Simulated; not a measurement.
**From formation energies to a reaction energy: MgC2N2**

Theory: DFT PBE, scalar-relativistic, plane waves, PAW. Settings: cutoff 420 eV, Γ-centred meshes spaced at most about 0.3 Å⁻¹ (2π included), Gaussian smearing. No spin polarisation.

Formation energies are uncorrected and refer to the elements' standard structures at the same level (N₂ as a molecule).

These are static total energies at zero pressure. The reference form of C is held partly by dispersion forces, which this level lacks.

A trial structure of MgC2N2 (reached from: two interpenetrating cyanide-bridged diamond nets; relaxed: space group P-43m (No. 215), a = 6.232 Å) has a formation energy of -0.088 eV/atom. At its composition the lowest mixture among the elements and 6 reference phases computed alike (others may be missing) consists of these:

| phase | source | ΔE_f (eV/atom) |
| --- | --- | --- |
| C (solid) | element | 0.000 |
| MgCN2 (R-3m) | Materials Project | -0.597 |

Q: Write the balanced decomposition and find its energy per atom, per formula unit and per mole of formula units.

A: Balancing Mg, C and N gives MgC2N2 → C + MgCN2. The left side holds 5 atoms, and the products take 1/5 (C) and 4/5 (MgCN2) of them. The mixture therefore lies at 1/5 × (0.000) + 4/5 × (-0.597) = -0.478 eV/atom. The reaction energy is -0.478 − (-0.088) = -0.390 eV/atom. Times 5 atoms that is -1.950 eV per MgC2N2, and times 96.485 it is -188 kJ per mole of MgC2N2. Decomposition is downhill, so the trial structure is unstable against this mixture.
